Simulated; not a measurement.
## Two states of ScMn₆Ge₆

```yaml
crystal:
  lattice:
    - [7.96303, 0.00000, 0.00000]
    - [0.01344, -5.09385, 0.00000]
    - [0.00000, 0.00000, 12.09590]
  atoms:
    - { symbol: Ge, position: [0.16941, 0.91444, 0.05074] }
    - { symbol: Ge, position: [0.82943, 0.92253, 0.05400] }
    - { symbol: Mn, position: [0.24192, 0.66178, 0.24206] }
    - { symbol: Mn, position: [0.26113, 0.17160, 0.24482] }
    - { symbol: Mn, position: [0.24738, 0.44533, 0.05921] }
    - { symbol: Mn, position: [0.75055, 0.43802, 0.06030] }
    - { symbol: Mn, position: [0.75189, 0.15724, 0.23641] }
    - { symbol: Mn, position: [0.74426, 0.66222, 0.25238] }
    - { symbol: Sc, position: [0.50621, 0.91292, 0.06093] }
    - { symbol: Ge, position: [0.00338, 0.43480, 0.17314] }
    - { symbol: Ge, position: [0.99698, 0.94073, 0.30341] }
    - { symbol: Ge, position: [0.47642, 0.43151, 0.17420] }
    - { symbol: Ge, position: [0.49069, 0.91014, 0.30409] }
```

Single point with PBE. Cutoff 420 eV, PAW datasets, 3×4×1 (shifted by 0.5, 0.5, 0 steps) k mesh, fermi-dirac filling (width 0.0228 eV).

State A: Mn3 up, Mn4 down, Mn5 up, Mn6 down, Mn7 up, Mn8 down (collinear spin). State B: Mn3 up, Mn4 up, Mn5 up, Mn6 up, Mn7 up, Mn8 up (collinear spin).

Q: Compare the two self-consistent states.

A: State B is lower by 18.3 meV an atom at zero smearing; in free energy at this smearing B lies -17.8 meV an atom from A.

| state | free energy (meV/atom) | largest moment in a small sphere (μB) | net moment (μB/cell) | gap on mesh (eV) | pressure (GPa) | largest force (eV/Å) |
| --- | --- | --- | --- | --- | --- | --- |
| A | 17.8 | 3.18 | 1.04 | metal | 0.4 | 3.09 |
| B | 0.0 | 3.17 | 16.94 | metal | 0.8 | 3.27 |

Origin: a slab in vacuum, so it need not be a known compound. Caveats: the exchange-correlation potential is rough where the density is thin; the k mesh is coarse if the cell is a metal; atoms or cell far from equilibrium; stress is the mean over slab and vacuum.

Cost: of two timed runs behind this (inputs of 13 atoms), the shorter needed 54 s of wall time and the longer 70 s, on 2 threads (processor not recorded). The program was a development build.
